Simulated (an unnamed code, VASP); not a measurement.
**AlH3: VASP beside the unnamed code**

The input POSCAR:

```
AlH3
1.0
    5.3806200000      0.0000000000      0.0000000000
    0.0000000000      7.3555300000      0.0000000000
    0.0000000000      0.0000000000      5.7750900000
Al H
6 18
Direct
    0.0000000000      0.0000000000      0.5000000000
    0.5000000000      0.5000000000      0.0000000000
    0.7889071220      0.0864835467      0.0000000000
    0.2110928780      0.9135164533      0.0000000000
    0.2889071220      0.4135164533      0.5000000000
    0.7110928780      0.5864835467      0.5000000000
    0.0000000000      0.5000000000      0.5000000000
    0.5000000000      0.0000000000      0.0000000000
    0.7965577304      0.0861065767      0.2987781935
    0.2034422696      0.9138934233      0.2987781935
    0.2965577304      0.4138934233      0.2012218065
    0.7034422696      0.5861065767      0.2012218065
    0.2034422696      0.9138934233      0.7012218065
    0.7965577304      0.0861065767      0.7012218065
    0.7034422696      0.5861065767      0.7987781935
    0.2965577304      0.4138934233      0.7987781935
    0.1009063780      0.1393944469      0.0000000000
    0.8990936220      0.8606055531      0.0000000000
    0.6009063780      0.3606055531      0.5000000000
    0.3990936220      0.6393944469      0.5000000000
    0.6787372792      0.3024919061      0.0000000000
    0.3212627208      0.6975080939      0.0000000000
    0.1787372792      0.1975080939      0.5000000000
    0.8212627208      0.8024919061      0.5000000000
```

The input INCAR.step1:

```
SYSTEM = AlH3
PREC = Accurate
ENCUT = 520
ISMEAR = -1
SIGMA = 0.02
LREAL = Auto
LASPH = .TRUE.
NELM = 80
NBANDS = 36
GGA = PE
ALGO = Normal
EDIFF = 1E-4
LWAVE = .TRUE.
LCHARG = .FALSE.
```

The input INCAR.step2:

```
SYSTEM = AlH3
PREC = Accurate
ENCUT = 520
EDIFF = 1E-8
ISMEAR = -1
SIGMA = 0.02
LREAL = Auto
LASPH = .TRUE.
NELM = 80
ALGO = Normal
ISIF = 2
LWAVE = .FALSE.
LCHARG = .FALSE.
METAGGA = R2SCAN
LMIXTAU = .TRUE.
LEFG = .TRUE.
NBANDS = 36
ISTART = 1
```

Contents of KPOINTS:

```
regular mesh
0
G
  5 4 5
  0 0 0
```

Input for the unnamed code:

```yaml
crystal:
  lattice:
    - [5.38062, 0.0, 0.0]
    - [0.0, 7.35553, 0.0]
    - [0.0, 0.0, 5.77509]
  atoms:
    - { symbol: Al, position: [0.0, 0.0, 0.5] }
    - { symbol: Al, position: [0.5, 0.5, 0.0] }
    - { symbol: Al, position: [0.788907122, 0.0864835467, 0.0] }
    - { symbol: Al, position: [0.211092878, 0.9135164533, 0.0] }
    - { symbol: Al, position: [0.288907122, 0.4135164533, 0.5] }
    - { symbol: Al, position: [0.711092878, 0.5864835467, 0.5] }
    - { symbol: H, position: [0.0, 0.5, 0.5] }
    - { symbol: H, position: [0.5, 0.0, 0.0] }
    - { symbol: H, position: [0.7965577304, 0.0861065767, 0.2987781935] }
    - { symbol: H, position: [0.2034422696, 0.9138934233, 0.2987781935] }
    - { symbol: H, position: [0.2965577304, 0.4138934233, 0.2012218065] }
    - { symbol: H, position: [0.7034422696, 0.5861065767, 0.2012218065] }
    - { symbol: H, position: [0.2034422696, 0.9138934233, 0.7012218065] }
    - { symbol: H, position: [0.7965577304, 0.0861065767, 0.7012218065] }
    - { symbol: H, position: [0.7034422696, 0.5861065767, 0.7987781935] }
    - { symbol: H, position: [0.2965577304, 0.4138934233, 0.7987781935] }
    - { symbol: H, position: [0.100906378, 0.1393944469, 0.0] }
    - { symbol: H, position: [0.899093622, 0.8606055531, 0.0] }
    - { symbol: H, position: [0.600906378, 0.3606055531, 0.5] }
    - { symbol: H, position: [0.399093622, 0.6393944469, 0.5] }
    - { symbol: H, position: [0.6787372792, 0.3024919061, 0.0] }
    - { symbol: H, position: [0.3212627208, 0.6975080939, 0.0] }
    - { symbol: H, position: [0.1787372792, 0.1975080939, 0.5] }
    - { symbol: H, position: [0.8212627208, 0.8024919061, 0.5] }
kpoints:
  mp_grid: { grid: [5, 4, 5] }
scf:
  occupations: { method: fermi_dirac, width: 0.02 }
hamiltonian:
  xc: r2scan
  pseudopotentials: { kind: paw }
output:
  forces: true
  stress: true
  populations: true
  efg:
    quadrupole_moments_barn: { Al: 0.1466, H: 0.00285783 }
    contact_densities: true
```

Alike in both runs: task electric field gradients; functional r2SCAN; k mesh 5 × 4 × 5; occupations fermi-dirac, width 0.02 eV; no spin polarisation.

|  | VASP | unnamed code |
| --- | --- | --- |
| version | VASP 6.6.1 | unnamed code |
| potentials or method | VASP PAW PBE potentials, release 64 (Al, H) | plane-wave PAW, scalar-relativistic |
| plane-wave cutoff (eV) | 520 | 500 |
| valence electrons in the cell | 36 | 36 |

```tsv
	VASP	unnamed code	unnamed code less VASP
gap on the k mesh at the Fermi level (eV)	3.90	3.90	+0.001
pressure (GPa)	-1.1	-0.7	+0.35
largest component of the traceless stress (GPa)	0.17	0.15	-0.024
rms of the force components (eV/Å)	0.045	0.043	-0.0023
Vzz of the field gradient on the site that differs most (V/Å²)	-8.5	-7.9	+0.58
```

Atom by atom the forces differ by 0.003 eV/Å (rms over components).

Caveats: the PAW data sets were made with another functional, which shifts forces and pressure a little (VASP); an odd mesh through Γ misses points on the zone boundary, where band edges often lie. r2SCAN opens gaps a little over a GGA but as a rule still falls short of measured ones.

Time and hardware:

|  | VASP | unnamed code |
| --- | --- | --- |
| wall time | not given | 34 s |
| run on | 1 core | 1 thread |
| processor | Intel Xeon 6975P-C (Granite Rapids) | Intel Xeon 6975P-C (Granite Rapids) |
| launch command | `mpirun -np 1 vasp_std > vasp.out` | `dft run input.yaml --threads 1 --pin off --max-ram 2560MiB --backend cpu --events-out ev --progress --plain --runs-dir out` |

Each time is that of a single run on a host shared with other jobs, which can slow it. A time includes anything else that the run computed. The unnamed code was a development build. These times show the scale of the cost.
